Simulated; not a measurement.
Start of a relaxation of Cd3Cl2:

```yaml
crystal:
  lattice:
    - [3.27971, 1.89354, 6.36872]
    - [-3.27971, 1.89354, 6.36872]
    - [0.00000, -3.78709, 6.36872]
  atoms:
    - { symbol: Cd, position: [0.41920, 0.08080, 0.75000] }
    - { symbol: Cd, position: [0.08080, 0.75000, 0.41920] }
    - { symbol: Cd, position: [0.75000, 0.41920, 0.08080] }
    - { symbol: Cd, position: [0.25000, 0.58080, 0.91920] }
    - { symbol: Cd, position: [0.91920, 0.25000, 0.58080] }
    - { symbol: Cd, position: [0.58080, 0.91920, 0.25000] }
    - { symbol: Cl, position: [0.33746, 0.33746, 0.33746] }
    - { symbol: Cl, position: [0.16254, 0.16254, 0.16254] }
    - { symbol: Cl, position: [0.83746, 0.83746, 0.83746] }
    - { symbol: Cl, position: [0.66254, 0.66254, 0.66254] }
```

All numbers below come from an electronic-structure code, DFT PBE, scalar-relativistic, plane waves, PAW. Cutoff 420 eV, Gaussian smearing, Γ-centred meshes. Cell and atoms relax first on a coarse mesh, the cell is then made exact in the group found at 0.06 to 0.08 Å, and last on a converged mesh; the steps can't lower the symmetry of their start. No spin polarisation.

A guess keeps its type if space group and coordination stay and the shape of the cell changes little (axis ratios within about 15 %, angles within 6°); the volume may change.

Q: Will the relaxed cell still be of the starting type?

A: It doesn't keep its type. The symmetry stays R-3c (No. 167). The volume per atom grows by 31.3 %, from 23.7 to 31.1 Å³. The shortest distance goes from 2.67 Å (Cd–Cl) to 2.75 Å (Cd–Cl). The ratio c/a of the conventional cell changes by a factor of 2.26. Counting neighbours within 15 % of an atom's shortest distance, the start has Cd 4, Cl 6 and the end Cd 6, Cl 3. In detail, at the end Cd has 2 Cl at 2.75 Å and 4 Cd at 2.95 Å; around Cl lie 3 Cd at 2.75 Å.

```
CELL_PARAMETERS angstrom
2.73605 1.57966 12.01188
-2.73605 1.57966 12.01188
0.00000 -3.15932 12.01188
ATOMIC_POSITIONS crystal
Cd 0.86630 0.63370 0.25000
Cd 0.63370 0.25000 0.86630
Cd 0.25000 0.86630 0.63370
Cd 0.75000 0.13370 0.36630
Cd 0.36630 0.75000 0.13370
Cd 0.13370 0.36630 0.75000
Cl 0.79933 0.79933 0.79933
Cl 0.70067 0.70067 0.70067
Cl 0.29933 0.29933 0.29933
Cl 0.20067 0.20067 0.20067
```

The last run used a 6×6×6 mesh for its 10-atom cell and Gaussian smearing of 0.10 eV. No dispersion correction is applied, so the spacing and binding between layers, chains or molecules are poorly described. Symmetry constrained the relaxation, so the result can be a saddle point.

Timing: 3 of the runs behind this (inputs of 10 atoms; 1 unconverged or failed) lasted 2.6 to 4.8 min of wall time each, on one thread of Arm Neoverse V1. Launch command: `dft run input.yaml --threads 1 --pin off --max-ram 2560MiB --backend cpu --events-out ev --progress --plain --runs-dir out`. The hosts were shared, and the program was a development build.
